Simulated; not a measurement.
# Mg2C: a single-point run

The task is a single-point run on Mg2C. The structure is shown as the input types it. The cell is built on a prototype (antifluorite) and needn't be the phase found in nature.

Program: an electronic-structure code. Level of theory: density functional or hybrid calculation with the settings of its input, plane waves (as first typed). These are calculated values, not measurements.

3 further runs of the same task are left out: 3 that didn't finish.

### 1 Starting point

The structure is cubic, space group Fm-3m (No. 225). The conventional cell has a = 5.422 Å, b = 5.422 Å, c = 5.422 Å, α = 90.00°, β = 90.00°, γ = 90.00°. Around C (site symmetry m-3m) lie 8 Mg at 2.35 Å. Mg (site symmetry -43m) has 4 C at 2.35 Å as nearest neighbours.

Coordinates:

```cif
data_structure
_symmetry_space_group_name_H-M 'Fm-3m'
_symmetry_Int_Tables_number 225
_cell_length_a 5.4219
_cell_length_b 5.4219
_cell_length_c 5.4219
_cell_angle_alpha 90.000
_cell_angle_beta 90.000
_cell_angle_gamma 90.000
_cell_volume 159.39
loop_
_atom_site_label
_atom_site_type_symbol
_atom_site_symmetry_multiplicity
_atom_site_Wyckoff_symbol
_atom_site_fract_x
_atom_site_fract_y
_atom_site_fract_z
_atom_site_occupancy
C1 C 4 a 0.00000 0.00000 0.00000 1
Mg1 Mg 8 c 0.25000 0.75000 0.75000 1
```

### 2 The run

input.yaml

```yaml
crystal:
  lattice:
    - [0.0, 2.7109426181, 2.7109426181]
    - [2.7109426181, 0.0, 2.7109426181]
    - [2.7109426181, 2.7109426181, 0.0]
  atoms:
    - { symbol: C, position: [0.0, 0.0, 0.0] }
    - { symbol: Mg, position: [0.25, 0.25, 0.25] }
    - { symbol: Mg, position: [0.75, 0.75, 0.75] }
kpoints:
  mp_grid: { grid: [6, 6, 6] }
hamiltonian:
  xc: r2scan
scf:
  occupations: { method: fixed }
  n_extra_bands: 4
  mixing: { beta: 0.005 }
  max_iter: 96
output:
  forces: true
  stress: true
  eigenvalues: true
```

Command:

```console
dft run input.yaml --threads 4 --pin off --max-ram 3686MiB --backend cpu --events-out ev --progress --plain --runs-dir out
```

What happens when this is run?

The run converged and reported no error. That alone doesn't make the input a sound one.

The suspect setting: scf.mixing.beta is 0.005. What could go wrong: mixing too weak. Here it converged all the same; such a setting changes the road, not the converged state.

The test: delete scf.mixing.beta (the default then holds).

Run times: of two timed runs behind this (inputs of 3 atoms), the shorter took 0.68 s of wall time and the longer 0.79 s, on 4 threads (processor not recorded). Of these: r2SCAN single point, 0.68 s. The program was a development build.
